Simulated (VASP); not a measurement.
# Pb, self-consistent run: which settings are enough?

Pb, Fm-3m (no. 225), 1 atom in the cell. TPSS; PAW potentials Pb_d (PBE set). VASP 6.6.1.

Wanted: energy within 1 meV/atom.

What the run is for: comparing ways to reach the ground state.

POSCAR:
```
Pb
1.0
    0.0000000000      2.4750200000      2.4750200000
    2.4750200000      0.0000000000      2.4750200000
    2.4750200000      2.4750200000      0.0000000000
Pb
1
Direct
    0.0000000000      0.0000000000      0.0000000000
```

## Way to the ground state

| Way to the ground state | Energy less reference (meV/atom) | Time (s) |
|---|---|---|
| plain run (ALGO Normal) | 0.0 | 43 |
| PBE orbitals, then all bands at once (ALGO All, ISEARCH 1) (time of both runs) | 0.0 | 53 |
| PBE orbitals, then ALGO Normal (time of both runs) | 0.0 | 29 |
| ALGO Fast | 0.0 | 60 |
| all bands at once from scratch | 0.0 | 55 |
| PBE orbitals, then damped steps (TIME 0.2) (time of both runs) | 0.0 | 47 |
| PBE orbitals, then damped steps (TIME 0.5) (time of both runs) | 0.0 | 34 |
| linear mixing | 0.0 | 36 |
| slow linear mixing | 0.0 | 102 |
| more empty bands | 0.0 | 74 |
| kinetic-energy density not mixed (LMIXTAU F) | 0.0 | 29 |

Chosen: kinetic-energy density not mixed (LMIXTAU F), the fastest of those that stay within the tolerance.

## The input

INCAR:
```
SYSTEM = Pb
METAGGA = TPSS
ISMEAR = 1
SIGMA = 0.1
LWAVE = .False.
LCHARG = .False.
ISIF = 2
NELM = 100
ALGO = Normal
PREC = Accurate
LASPH = .True.
LREAL = .False.
EDIFF = 1E-6
GGA_COMPAT = .False.
ENCUT = 500
LMIXTAU = .False.
```

KPOINTS:
```
k-points
0
Gamma
  9 9 9
```

Commands:
```
cat potpaw_PBE.64/Pb_d/POTCAR > POTCAR
mpirun -np 1 vasp_std > vasp.out
```

The chosen input took VASP 6.6.1 29 s on 1 core (AMD EPYC 9R45 (Zen 5)), a shared host.
